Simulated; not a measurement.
Polymorphs of HfVS3

Method: DFT PBE, scalar-relativistic, plane waves, PAW. Settings: cutoff 420 eV, Γ-centred meshes spaced at most about 0.3 Å⁻¹, and about 0.25 Å⁻¹ or finer for metals (2π included), Gaussian smearing. Spin is collinear.

Energies over the elements count from the elements' standard structures at the same level, with no fitted energy shifts.

These are static total energies at zero pressure. Only the structures computed here compete, so a lower one can exist. The k mesh leaves some 4 meV/atom of noise in the energy of each metallic cell. Spin–orbit coupling, which can matter for Hf, is left out. No Hubbard U is applied to the 3d shell of V. The reference form of S is held partly by dispersion forces, which this level lacks. Another magnetic order may lie lower.

Invented guesses were relaxed alike, and ends that match in structure, energy and magnetic state were merged. ΔE counts from the first row. Coordination counts S atoms around Hf and V (those within 1.25 times the shortest such distance or 1.15 times the sum of covalent radii; a plus sign parts nearer from farther groups; the shortest distance is added where it is long for a bond). The ends were matched against large subsets of the Crystallography Open Database and the Materials Project, so a missing match doesn't prove that a structure is unreported.

| # | reached from | type and space group | atoms | Å³/atom | coordination | ΔE (meV/atom) | gap on mesh (eV) | moments | in databases |
| --- | --- | --- | --- | --- | --- | --- | --- | --- | --- |
| 1 | random cell | P4/mmm (No. 123) | 5 | 18.8 | Hf 6, V 8 | 0 | 0.00 | parallel, 2.3 μB | no match |
| 2 | Rb3AuO type (Pm-3m) | cubic perovskite, Pm-3m (No. 221) | 5 | 23.6 | Hf 6, V 12 from 3.5 Å | 483 | 0.00 | parallel, 3.2 μB | no match |
| 3 | KHgF3 type (Cmmm) | Cmmm (No. 65) | 5 | 18.5 | Hf 12, V 6 | 538 | 0.00 | parallel, 1.0 μB | no match |
| 4 | GdBRh3 type (Pm-3m) | cubic perovskite, Pm-3m (No. 221) | 5 | 18.6 | Hf 12, V 6 | 542 | 0.00 | parallel, 1.1 μB | no match |
| 5 | random cell | P-6m2 (No. 187) | 5 | 25.4 | Hf 6+2 from 3.3 Å, V 2 | 1509 | 0.00 | parallel, 0.9 μB | no match |

The lowest: Space group P4/mmm (No. 123), tetragonal, a = 3.438 Å, c = 7.962 Å. Around Hf lie 4 S at 2.43 Å and 2 S at 2.60 Å; around V lie 8 S at 2.80 Å; S on a site of symmetry 4mm is surrounded by 1 Hf at 2.60 Å, 1 S at 2.77 Å and 4 V at 2.80 Å; S on a site of symmetry 4/mmm is surrounded by 4 Hf at 2.43 Å. Its energy over the elements is −0.78 eV/atom. A negative formation energy is needed for stability but isn't enough: competing phases decide. An observed structure of this formula, if there is one, may be missing.

```
Hf V S
1.0
     3.43846    0.00000    0.00000
     0.00000    3.43846    0.00000
     0.00000    0.00000    7.96157
Hf V S
1 1 3
Direct
  0.00000 0.00000 0.50000
  0.50000 0.50000 0.00000
  0.00000 0.00000 0.17392
  0.00000 0.00000 0.82608
  0.50000 0.50000 0.50000
```

The second: Space group Pm-3m (No. 221), cubic, a = 4.904 Å. Around Hf lie 6 S at 2.45 Å; V has 12 S at 3.47 Å; S has 2 Hf at 2.45 Å, 4 V at 3.47 Å and 8 S at 3.47 Å. Counting S atoms around Hf and V, the first has Hf 6, V 8 and the second has Hf 6, V 12 from 3.5 Å. Cells relaxed within their symmetry can be saddle points. Some structure types and database cells were kept out of the candidates from the start, so a known form may be missing.
